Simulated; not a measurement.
# HO₂, all-electron reference calculation

Cell: model HO₂ built from a three-atom unit in a box and then distorted.

Computed with DFT, PBE, all-electron full-potential LAPW, scalar-relativistic, point nucleus (development build). Brillouin zone: 2×2×2 (shift 0.5, 0.5, 0.5 mesh steps), Fermi–Dirac smearing of 0.15 eV; a denser mesh would shift the values. In metals such a mesh can move stress, forces and moments by their own size. No spin polarisation. The cell's electron count is odd, so a run with spin could end lower. Labels count atoms in the order given.

```
CELL_PARAMETERS angstrom
3.36490 0.01083 -0.07207
0.01083 3.40865 0.02126
-0.07207 0.02126 3.44467
ATOMIC_POSITIONS crystal
H 0.96315 0.33013 0.93474
O 0.23589 0.47832 0.10636
O 0.25466 0.21337 0.79842
```

**Question.** What forces and pressure does this calculation give?

**Answer.** 
| atom | Fx (eV/Å) | Fy (eV/Å) | Fz (eV/Å) |
| --- | --- | --- | --- |
| H1 | -0.108 | -0.082 | -0.103 |
| O2 | 0.020 | 0.699 | 0.734 |
| O3 | 0.088 | -0.617 | -0.631 |

Stress tensor (GPa, compression positive):
```
-1.84 -0.08 -0.16
-0.08  4.76  1.60
-0.16  1.60  7.68
```

```yaml
All-electron_free_energy_E_−_TS_its_zero_hangs_on_the_relativistic_scheme_and_nucleus: -4105.940 eV
Pressure: 3.53 GPa
Largest_force: 1.014 eV/Å
```
